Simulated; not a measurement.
# BeSe: relaxed-ion elastic tensor

Method: DFT PBE, scalar-relativistic, plane waves, PAW. Cutoff 420 eV, 10×10×4 k-points (Γ-centred), fixed occupations. No spin polarisation.

The cell, relaxed at this level:
```
Be Se
1.0
     3.65049    0.00000    0.00000
    -1.82525    3.16142    0.00000
     0.00000    0.00000    6.01910
Be Se
2 2
Direct
  0.33333 0.66667 0.93697
  0.66667 0.33333 0.43697
  0.66667 0.33333 0.06303
  0.33333 0.66667 0.56303
```

The structure comes from a generated guess, relaxed at this level; another structure or a mixture of phases may lie lower.

Question: Give the relaxed-ion elastic constants (GPa, Voigt order xx yy zz yz xz xy, on the Cartesian axes of the cell above).

Answer:
```
150.7  43.2  28.3   0.0   0.0   0.0
 43.2 150.7  28.3   0.0   0.0   0.0
 28.3  28.3 173.0   0.0   0.0   0.0
  0.0   0.0   0.0  44.5   0.0   0.0
  0.0   0.0   0.0   0.0  44.5   0.0
  0.0   0.0   0.0   0.0   0.0  53.8
```

Question: Is the crystal stable against homogeneous strain?

Answer: Yes: the least eigenvalue of the tensor is 44.5 GPa.

Question: And the moduli of a polycrystal (Hill averages)?

Answer: B = 75 GPa, G = 53 GPa, E = 128 GPa, ν = 0.21.

The PBE elastic-constant run behind this (4 atoms in its input) took 8 min on one thread of Arm Neoverse V1, with a peak memory of 0.53 GiB. Launch command: `dft run input.yaml --threads 1 --pin off --max-ram 2048MiB --backend cpu --events-out ev --progress --plain --runs-dir out`. The host was shared, so the time is rough. The program was a development build.
